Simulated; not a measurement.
Computed with an electronic-structure code, DFT PBE, scalar-relativistic, plane waves, PAW, and for the lanthanide a 4f-in-core norm-conserving potential. Settings: cutoff 690 eV, Γ-centred meshes spaced at most about 0.3 Å⁻¹, and about 0.25 Å⁻¹ or finer for metals (2π included), Gaussian smearing. No spin polarisation in the final relaxations.

All energies are static (0 K, no zero-point motion). All come from trial cells, and lower structures may exist.

Question: Which of these relaxed structures of Sr2Tb is the lowest in energy?
A.

```
Sr Tb
1.0
     0.00000    5.16347    5.16347
     5.16347    0.00000    5.16347
     5.16347    5.16347    0.00000
Sr Tb
4 2
Cartesian
  1.2909 1.2909 1.2909
  1.2909 3.8726 3.8726
  3.8726 3.8726 1.2909
  3.8726 1.2909 3.8726
  5.1635 5.1635 5.1635
  7.7452 7.7452 7.7452
```

B.

```
Sr Tb
1.0
     6.35570    0.00000    0.00000
    -3.17785    5.50420    0.00000
     0.00000    0.00000    3.69730
Sr Tb
2 1
Cartesian
  0.0000 3.6695 1.8486
  3.1779 1.8347 1.8486
  0.0000 0.0000 0.0000
```

C.

```
Sr Tb
1.0
     0.00000    4.39136    4.39136
     4.39136    0.00000    4.39136
     4.39136    4.39136    0.00000
Sr Tb
2 1
Direct
  0.25000 0.25000 0.25000
  0.75000 0.75000 0.75000
  0.00000 0.00000 0.00000
```

Answer: B. It has space group P6/mmm (No. 191); the next, A, with the cubic Laves (C15) type, space group Fd-3m (No. 227), lies 259 meV/atom higher. Counting all near atoms (those within 1.25 times the shortest distance at each site; a plus sign parts nearer from farther groups), the lowest has Sr 5+6, Tb 2+12 and the next has Sr 6+6, Tb 16. Even the lowest lies +0.26 eV/atom against the elements.

Cells relaxed within their symmetry can be saddle points. Some structure types and database cells were kept out of the candidates from the start, so a known form may be missing.

The lanthanide is trivalent by construction, without f bands, f moments or other valences. The reference runs of the other elements, and any phases without the lanthanide, used 420 eV, which shifts energies against them by under 10 meV/atom. The lanthanide's reference is the lowest of its hcp, dhcp and fcc cells.

Timing: 3 of the runs behind this (PBE cell relaxation; inputs of 3 to 6 atoms) took 37 s to 2.4 min of wall time each, on one thread of Intel Xeon at 2.7 GHz. Launch command: `dft run input.yaml --threads 1 --pin off --max-ram 2560MiB --backend cpu --events-out ev --progress --plain --runs-dir out`. The hosts were shared with other jobs. The program was a development build.
